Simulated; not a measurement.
The elements of this relaxed trial crystal are hidden behind letters.

```
lattice vectors (Å)
   8.1808    0.0000    0.0000
   0.0000    8.1808    0.0000
   0.0000    0.0000    3.7268
fractional positions
X 0.0000 0.0000 0.5000
Z 0.2198 0.5000 0.0000
Z 0.7802 0.5000 0.0000
Z 0.5000 0.2198 0.0000
Z 0.5000 0.7802 0.0000
Q 0.3044 0.5000 0.5000
Q 0.0000 0.5000 0.0000
Q 0.2693 0.2693 0.0000
Q 0.2693 0.7307 0.0000
Q 0.6956 0.5000 0.5000
Q 0.7307 0.2693 0.0000
Q 0.7307 0.7307 0.0000
Q 0.5000 0.3044 0.5000
Q 0.5000 0.0000 0.0000
Q 0.5000 0.6956 0.5000
```

These are results of DFT PBE, scalar-relativistic, plane waves, PAW, not measurements. Plane waves to 420 eV, a 6×6×10 mesh through Γ for the 15-atom cell and 0.10 eV Gaussian smearing; collinear spin.

```
Space group                                : P4/mmm (No. 123)
Conventional cell                          : a = 8.181 Å, c = 3.727 Å
Volume per atom                            : 16.63 Å³
Density                                    : 3.18 g/cm³
Energy over the elements                   : −0.73 eV/atom
Gap on the 6×6×10 mesh of the 15-atom cell : 0 eV (a metal)
Net moment per atom                        : 0.47 μB
```

Energies are uncorrected and count from the elements' standard states at the same level.

Task: X is an s-block element of period 4, Z is a p-block element of period 4 and Q is a p-block element of period 2. Which elements are they?

Result: X = K, Z = Ga, Q = O, so the formula is KGa4O10. Density times volume gives a mean mass of 3.18 × 16.63/1.6605 = 31.8 u per atom, and this set has 31.9 u. K has 8 O at 3.63 Å and 2 K at 3.73 Å; around Ga lie 1 O at 1.80 Å and 4 O at 1.93–1.99 Å; O on a site of symmetry m2m has 2 Ga at 1.99 Å and 2 O at 2.26 Å; 2 more sites not described. Other sets within the hints have nearly the same mass, so mass alone doesn't settle it; this one was computed.

The magnetic state reached may not be the lowest. Symmetry constrained the relaxation, so the result can be a saddle point.

Wall times with 15 atoms in the input, where recorded: PBE single point, 52 s; PBE cell relaxation (2 runs), 11 to 13 min each. They ran on one thread of Arm Neoverse V2. Launch command: `dft run input.yaml --threads 1 --pin off --max-ram 2560MiB --backend cpu --events-out ev --progress --plain --runs-dir out`. Each time covers all that its run computed. The hosts were shared, and the program was a development build.
